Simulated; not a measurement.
Run, Ca$_{2}$NiO$_{3}$

The input, for the program (plane waves, PAW):

```yaml
crystal:
  lattice:
    - [2.393849, 2.259155, -0.014626]
    - [2.3685, -2.232273, -0.010137]
    - [1.567633, 0.019109, -10.714748]
  atoms:
    - { symbol: Ni, position: [0.776148, 0.749588, 0.493152], spin: 1.6 }
    - { symbol: O, position: [0.191312, 0.135878, 0.499396] }
    - { symbol: O, position: [0.89762, 0.816956, 0.312088] }
    - { symbol: Ca, position: [0.304144, 0.306011, 0.280907] }
    - { symbol: Ca, position: [0.245643, 0.152283, 0.720408] }
    - { symbol: O, position: [0.720466, 0.721102, 0.675883] }
kpoints:
  mp_grid: { grid: [6, 6, 2], shift: [0, 0, 0] }
magnetization:
  spin_polarized: true
scf:
  occupations: { method: fermi_dirac, width: 0.0176 }
hamiltonian:
  pseudopotentials: { kind: paw }
  xc: hse06
basis:
  ecutwfc: 420
  fft_grid_basis: typed
output:
  forces: true
  stress: true
  eigenvalues: true
  bader: true
  populations: true
  elf: true
  write_potential: true
  volumetric_format: npy
  dos:
    e_range: [-12, 8]
    de: 0.05
    projected: { site_lists: { Ca: [Ca], Ni: [Ni], O: [O] } }
```

Magnetic state (reached from a saved solution, and it need not be the lowest): Ni1 up.

Output (shortened):

```
SCF iter   1: F=—  Δρ=6.70e-2  dr2=2.70e1  dr2_m=3.22e-1  M=1.810 μB ∫|m|=1.819 μB
SCF iter   2: F=—  Δρ=3.79e-2  dr2=1.28e1  dr2_m=1.42e-1  M=1.621 μB ∫|m|=1.644 μB
SCF iter   3: F=—  Δρ=8.70e-2  dr2=3.72e1  dr2_m=4.70e-1  M=2.134 μB ∫|m|=2.180 μB  defer=31
SCF iter   4: F=—  Δρ=8.57e-2  dr2=8.63e0  dr2_m=2.47e0  M=1.212 μB ∫|m|=1.235 μB  defer=47
SCF iter   5: F=—  Δρ=3.23e-2  dr2=2.96e0  dr2_m=4.13e-1  M=1.472 μB ∫|m|=1.497 μB  defer=1
SCF iter   6: F=—  Δρ=2.09e-2  dr2=1.43e0  dr2_m=1.78e-1  M=1.444 μB ∫|m|=1.478 μB  defer=129
SCF iter   7: F=—  Δρ=6.93e-3  dr2=3.09e-1  dr2_m=1.46e-3  M=1.476 μB ∫|m|=1.504 μB  defer=26
SCF iter   8: F=—  Δρ=2.01e-2  dr2=9.35e-1  dr2_m=1.07e-1  M=1.252 μB ∫|m|=1.295 μB  defer=175
SCF iter   9: F=—  Δρ=1.82e-3  dr2=1.17e-2  dr2_m=3.07e-4  M=1.411 μB ∫|m|=1.439 μB  defer=123
SCF iter  10: F=—  Δρ=2.33e-3  dr2=2.28e-2  dr2_m=5.56e-4  M=1.426 μB ∫|m|=1.453 μB  defer=60
…
SCF iter  12: F=-11178.8476 eV  Δρ=2.06e-7  dr2=1.22e-10  dr2_m=9.48e-12  M=1.972 μB ∫|m|=2.054 μB (applied; sched 1.54e-12)  defer=12
hybrid outer 3: dexx = +1.045e-6 eV, tail = 1.91e-8 eV, Δε = 8.97e-4 eV (about 2.74e-4 eV left of the loop's levels), ΔF = 2.01e-3 eV/Å (tail 1.49e-3)
SCF iter   1: F=—  Δρ=5.20e-7  dr2=5.43e-10  dr2_m=1.23e-10  M=1.972 μB ∫|m|=2.054 μB
SCF iter   2: F=—  Δρ=4.92e-7  dr2=3.16e-10  dr2_m=8.14e-11  M=1.972 μB ∫|m|=2.054 μB (applied; sched 1.00e-12)
SCF iter   3: F=—  Δρ=4.19e-7  dr2=4.92e-10  dr2_m=7.06e-11  M=1.972 μB ∫|m|=2.054 μB (applied; sched 1.00e-12)
SCF iter   4: F=—  Δρ=4.57e-7  dr2=7.70e-10  dr2_m=3.60e-11  M=1.972 μB ∫|m|=2.054 μB (applied; sched 1.00e-12)
SCF iter   5: F=—  Δρ=3.61e-7  dr2=3.94e-10  dr2_m=2.96e-11  M=1.972 μB ∫|m|=2.054 μB (applied; sched 1.00e-12)
SCF iter   6: F=—  Δρ=3.85e-7  dr2=6.42e-10  dr2_m=3.96e-11  M=1.972 μB ∫|m|=2.054 μB (applied; sched 1.00e-12)
SCF iter   7: F=-11178.8476 eV  Δρ=3.67e-7  dr2=4.07e-10  dr2_m=2.96e-11  M=1.972 μB ∫|m|=2.054 μB (applied; sched 1.00e-12)
hybrid outer 4: dexx = +4.263e-8 eV, tail = 4.15e-9 eV, Δε = 2.17e-4 eV (about 1.75e-4 eV left of the loop's levels), ΔF = 1.11e-4 eV/Å (tail 2.75e-4)
Magnetization: 1.9722 μB (28.9861 up, 27.0139 down)
Absolute magnetization: 2.0535 μB (∫|ρ↑−ρ↓|, with the PAW one-centre terms)
Spin contamination: 0.0263 ħ² per cell (⟨S²⟩ above its minimum at these occupations)
Per-site moments (μB) at R_I (Å): [(1.5980, 0.7927), (0.1398, 0.7927), (0.0105, 0.8037), (0.0008, 0.8682), (0.0030, 0.8619), (-0.0002, 0.8083)]
Free energy (F): -11178.8476 eV
Frozen-core exchange: fock
Harris-Foulkes:  -11178.8476 eV  (|F-HF|=3.17e-10)
Internal energy: -11178.8465 eV  (E = F + TS)
E sigma→0 (E₀):  -11178.8471 eV
Entropy (-TS):   -0.0011 eV (-0.187 meV/atom)
Fermi energy:    5.4325 eV
--- Forces (eV/Å), atoms counted from 1 ---
  atom   1  Ni    -0.1708    -0.0637    -0.5387
  atom   2  O      1.8785     0.0491     0.2973
  atom   3  O     -1.6938    -1.3154     2.0499
  atom   4  Ca     0.9403     1.3494    -1.7722
  atom   5  Ca    -0.2224    -1.4439     2.5173
  atom   6  O     -0.7319     1.4245    -2.5537
--- Stress (GPa, compression-positive) ---
        1.9984      -1.2338       0.9472
       -1.2338       2.1107       1.7312
        0.9472       1.7312      -1.9445
  P = ⅓ Tr σ = 0.7215 GPa (7.215 kbar)
--- Bader charges: 6 sites ---
  site symbol  charge [e]  shift [e]    m [muB]
     0     Ni      1.2775     0.0052     1.6929
     1      O     -1.3019     0.0015     0.1522
     2      O     -1.4831     0.0016     0.0404
     3     Ca      1.5026     0.0004     0.0136
     4     Ca      1.5015     0.0003     0.0289
     5      O     -1.4966     0.0014     0.0443
```

Origin: a cell with some sites substituted, so it need not be a known compound. Caveats: the exchange threshold is loose for a stress; the SCF threshold is loose for a stress; the k mesh is coarse if the cell is a metal; atoms or cell far from equilibrium.

Run time: the run behind this (6 atoms in its input) took 12 min of wall time on 2 threads (processor not recorded). The program was a development build.
